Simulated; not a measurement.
## Si started on a Ga site in zincblende GaAs, 64 atoms, charge +2

All numbers come from an electronic-structure code (PAW, plane waves, no spin–orbit coupling) at the single k point (¼, ¼, ¼) without its symmetry partners. The atoms were relaxed with PBEsol in a fixed cell; other functionals are single points on those atoms unless said otherwise. The valence top and gap of the host come from its small cell on a dense mesh, with the band extrema sought between the mesh points, lined up by the mean potential, PBEsol gap 0.42 eV, r²SCAN gap 0.99 eV. The charge correction uses an assumed dielectric constant of 12.9.

Relaxed structure:

```
Ga Si As
1.0
    11.32000    0.00000    0.00000
     0.00000   11.32000    0.00000
     0.00000    0.00000   11.32000
Ga Si As
31 1 32
Direct
  0.00019 0.00014 0.99985
  0.00046 0.00036 0.49949
  0.00045 0.49969 0.00012
  0.00038 0.50024 0.49993
  0.49973 0.00033 0.00013
  0.50033 0.00030 0.49991
  0.50031 0.50021 0.00002
  0.24963 0.24955 0.99930
  0.25008 0.25002 0.49737
  0.25000 0.75051 0.00026
  0.25050 0.74995 0.50245
  0.75056 0.24997 0.00023
  0.74999 0.25040 0.50250
  0.75067 0.75058 0.99990
  0.75044 0.75042 0.49776
  0.24966 0.99950 0.24935
  0.25001 0.00048 0.75019
  0.25008 0.49760 0.24970
  0.25046 0.50260 0.74975
  0.75056 0.00046 0.24963
  0.75063 0.00015 0.75035
  0.75001 0.50264 0.25015
  0.75043 0.49803 0.75009
  0.99950 0.24968 0.24950
  0.00052 0.24999 0.75027
  0.00051 0.75048 0.24975
  0.00017 0.75062 0.75043
  0.49769 0.25001 0.24979
  0.50250 0.25038 0.74991
  0.50256 0.75004 0.25020
  0.49808 0.75040 0.75019
  0.50004 0.50004 0.49984
  0.12446 0.12473 0.12468
  0.12557 0.12576 0.62476
  0.12555 0.62490 0.12565
  0.12390 0.62508 0.62501
  0.62475 0.12575 0.12562
  0.62484 0.12410 0.62506
  0.62487 0.62513 0.12398
  0.62207 0.62226 0.62211
  0.37436 0.37448 0.12364
  0.37737 0.37745 0.62193
  0.37493 0.87386 0.12565
  0.37482 0.87576 0.62496
  0.87367 0.37510 0.12568
  0.87563 0.37496 0.62498
  0.87501 0.87511 0.12485
  0.87423 0.87440 0.62495
  0.37433 0.12377 0.37442
  0.37490 0.12570 0.87380
  0.37733 0.62202 0.37732
  0.37475 0.62509 0.87566
  0.87360 0.12574 0.37504
  0.87495 0.12499 0.87500
  0.87559 0.62509 0.37484
  0.87423 0.62499 0.87432
  0.12365 0.37455 0.37442
  0.12564 0.37509 0.87373
  0.12565 0.87378 0.37501
  0.12485 0.87513 0.87499
  0.62195 0.37743 0.37732
  0.62496 0.37492 0.87563
  0.62497 0.87577 0.37478
  0.62489 0.87441 0.87434
```

Chemical potentials μ are those of reference phases of the elements at zero temperature by the same functional (the usual solids, diamond for C, grey Sn, and the molecules H2, N2, O2, F2, Cl2, Br2 and S8).

| functional | E(defect) − E(host) − Σ nμ + q·E_VBM (eV) | monopole (eV) | alignment (eV) | formation energy at E_F = VBM (eV) | moment (μB) | wall time, shared host |
| --- | --- | --- | --- | --- | --- | --- |
| PBEsol | 0.63 | 0.56 | -0.15 | 1.04 | 0.4 | 8.3 s on NVIDIA GB200 (relaxation) |
| r²SCAN | 0.67 | 0.56 | -0.14 | 1.09 | 0.9 | 8.2 s on NVIDIA GB200 |

Q: How does the monopole term follow by hand for this cubic cell?

A: q²·α·e²/(4πε₀)/(2εL) with the Madelung constant α = 2.837 and e²/4πε₀ = 14.40 eV·Å: 4 × 2.837 × 14.40 / (2 × 12.9 × 11.320) = 0.56 eV.

r²SCAN one-electron levels near the gap (the ten most localised at most), from the host's valence top, not corrected for the charge's images:

| level (eV) | spin | filling | atoms sharing it | element of the atom with most weight |
| --- | --- | --- | --- | --- |
| -0.25 | up | 0.99 | 52.0 | spread |
| -0.24 | up | 0.96 | 52.1 | spread |
| -0.22 | down | 0.82 | 52.1 | spread |
| -0.19 | down | 0.23 | 52.0 | spread |

The charge may sit partly in a band of the host, at the cell's one k point and not at the band edge; then the formation energy is too high and the charge correction doesn't apply as it stands.

All elements are taken at their own reference at once; growth conditions shift these energies, within the limits that competing phases set.

One k point and a cell of this size can leave errors of several tenths of an eV in such numbers.
